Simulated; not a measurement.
Gd2ZrN3: a bulk modulus from differences

The structure comes from a proposed guess, relaxed at this level; another structure or a mixture of phases may lie lower.

All numbers below come from DFT PBE, scalar-relativistic, plane waves, PAW. The final run on the 6-atom cell used 420 eV, a Γ-centred 12×12×4 mesh, 0.10 eV smearing and collinear spin.

```
Gd Zr N
1.0
     3.40210    0.00000    0.00000
    -1.70105    2.94631    0.00000
     0.00000    0.00000    8.45487
Gd Zr N
2 1 3
Direct
  0.66667 0.33333 0.67067
  0.33333 0.66667 0.32933
  0.00000 0.00000 0.00000
  0.33333 0.66667 0.85312
  0.66667 0.33333 0.14688
  0.00000 0.00000 0.50000
```

The cell was set to several volumes, with shape and atoms relaxed at each where symmetry leaves them free. Pressure is positive in compression, and energies count from the lowest row. No row has a gap on its mesh.

```csv
row,V (Å³/atom),P (GPa),ΔE (meV/atom),largest moment (μB)
1,12.430,29.78,140.7,6.76
2,12.854,?,?,?
3,13.277,12.53,31.2,6.79
4,13.701,5.75,7.3,6.81
5,14.125,-0.05,0.0,6.82
6,14.549,-5.00,6.9,6.83
7,14.972,-9.22,25.8,6.84
8,15.537,-13.90,66.9,6.85
```

Question: Find B = −V·ΔP/ΔV from rows 4 and 6 and from rows 1 and 3, and from the two its slope B′ and its value B0 at zero pressure.

Answer: Rows 4 and 6 give −(13.701 + 14.549)/2 × (-5.00 − (5.75))/(14.549 − 13.701) = 179.1 GPa at a mean pressure of 0.38 GPa. Rows 1 and 3 give −(12.430 + 13.277)/2 × (12.53 − (29.78))/(13.277 − 12.430) = 261.8 GPa at a mean pressure of 21.16 GPa. So B′ = (261.8 − 179.1)/(21.16 − (0.38)) = 3.98 and B0 = 179.1 − 3.98 × (0.38) = 177.6 GPa. A third-order Birch–Murnaghan fit to all the energies gives B0 = 178.3 GPa and B′ = 4.2.

Question: Estimate the pressure and energy of row 2.

Answer: From row 5, V0 = 14.125 × (1 + (-0.05)/177.6) = 14.121 Å³/atom. Murnaghan's form P = (B0/B′)·[(V0/V)^B′ − 1] gives (177.6/3.98) × [(14.121/12.854)^3.98 − 1] = 20.25 GPa; the computed pressure is 20.47 GPa, so the estimate is off by -0.22 GPa. The work of compression from row 3, with the mean of the two pressures, gives ΔE = 31.2 + (20.25 + 12.53)/2 × (13.277 − 12.854)/160.2 × 1000 = 74.5 meV/atom (1 eV/Å³ = 160.2 GPa); the computed value is 74.6 meV/atom. Its largest moment is 6.78 μB.

The 4f shell of Gd is treated without a Hubbard U, which places its levels poorly. Another magnetic order may lie lower. All volumes keep the k mesh of the relaxed cell. A later test with randomly moved atoms came back to the same energy, though modes that don't fit the test's cell weren't probed.

Wall times with 6 atoms in the input, where recorded: PBE cell relaxation (2 runs), 14 to 60 s each; PBE fixed-volume relaxation (7 runs), 52 to 84 s each. They ran on one thread of AMD EPYC 9R45 (Zen 5). Launch command: `dft run input.yaml --threads 1 --pin off --max-ram 2560MiB --backend cpu --events-out ev --progress --plain --runs-dir out`. The times give a sense of scale, and aren't a controlled comparison. The hosts were shared, and the program was a development build.
